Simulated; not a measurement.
# NiO: one geometry, two states

Aim: solve NiO (derived from a known structure by exchanging atoms) from each of its saved states, at one geometry and mesh, and see which is lowest and how they differ.

All numbers below are computed with an electronic-structure code (DFT, PBE, with U = 5.49 eV and J = 0.93 eV on Ni d, plane waves, PAW).

### Step 1. Geometry

Cell: a = 2.833 Å, b = 2.794 Å, c = 2.812 Å, α = 58.24°, β = 61.14°, γ = 58.57°. Nearest neighbours (Å): O1: 5 Ni at 1.69 to 2.08; Ni2: 5 O at 1.69 to 2.08.

As a file:

```xyz
2
Lattice="-0.0064 1.9672 2.0389 1.9762 0.0585 1.9740 2.0247 1.9509 0.0100" Properties=species:S:1:pos:R:3 pbc="T T T"
O     3.7873    2.0699    1.9677
Ni    2.0978    2.0299    2.0570
```

The states: A, no atom with a moment over 0.3 μB (no spin polarisation); B, Ni2 up (collinear spin). Each run reads its own saved solution as saved_state.

### Step 2. State A: the run

Contents of input.yaml:

```yaml
crystal:
  lattice:
    - [-0.006352, 1.967167, 2.038896]
    - [1.976163, 0.058533, 1.974011]
    - [2.024736, 1.950855, 0.009959]
  atoms:
    - { symbol: O, position: [0.06481, 0.924996, 0.967892] }
    - { symbol: Ni, position: [0.496694, 0.526391, 0.523863] }
kpoints:
  mp_grid: { grid: [8, 8, 8], shift: [0.5, 0.5, 0.0] }
magnetization:
  spin_polarized: false
scf:
  occupations: { method: fermi_dirac }
  lower_state_search: "off"
  max_iter: 200
hamiltonian:
  pseudopotentials: { kind: paw }
  xc: pbe
  hubbard:
    projectors: all-electron-ortho-atomic
    sites: [{ species: Ni, l: d, u: 5.49, j: 0.93 }]
basis:
  ecutwfc: 420
  fft_grid_basis: typed
output:
  forces: true
  stress: true
  eigenvalues: true
  bader: true
  populations: true
  elf: true
  write_potential: true
  volumetric_format: npy
  dos:
    e_range: [-12, 8]
    de: 0.05
    projected: { site_lists: { Ni: [Ni], O: [O] } }
checkpoint:
  read: saved_state
```

### Step 4. State B: the run

Changes to input.yaml since step 2:

```diff
@@ -11,3 +11,3 @@
 magnetization:
-  spin_polarized: false
+  spin_polarized: true
 scf:
```

(Steps that only read results are left out.)

What does the calculation give? Wanted: for each run, free energy; largest site moment; size of the net moment; gap; pressure; largest force.

The runs gave:

```
state  free energy (meV/atom)  largest site moment (μB)  size of the net moment (μB/cell)  gap (eV)  pressure (GPa)  largest force (eV/Å)  SCF cycles
    A                   736.9                         –                                 –     metal            66.9                  4.61           7
    B                     0.0                      1.53                              2.00      1.74            88.6                  5.83           9
```

State B wins by 736.9 meV per atom over A. They differ in kind: A is a metal, B is gapped. The atoms are far from rest (forces to 5.8 eV/Å), so order and character hold for this geometry alone. At the same volume their pressures differ by 21.7 GPa, the state with the larger moments having the higher pressure, so it wants the larger volume. Not all runs allow spin: where it is off, the gap in energy is mostly the cost of forbidding moments, not two ends of one search.

Caveats: the k mesh is coarse for a cell without a gap; atoms or cell far from equilibrium; gaps of Fe, Co and Ni magnets can come out low on these datasets.

Of two timed runs behind this (inputs of 2 atoms), the shorter took 36 s of wall time and the longer 50 s, on one thread (processor not recorded). The program was a development build.
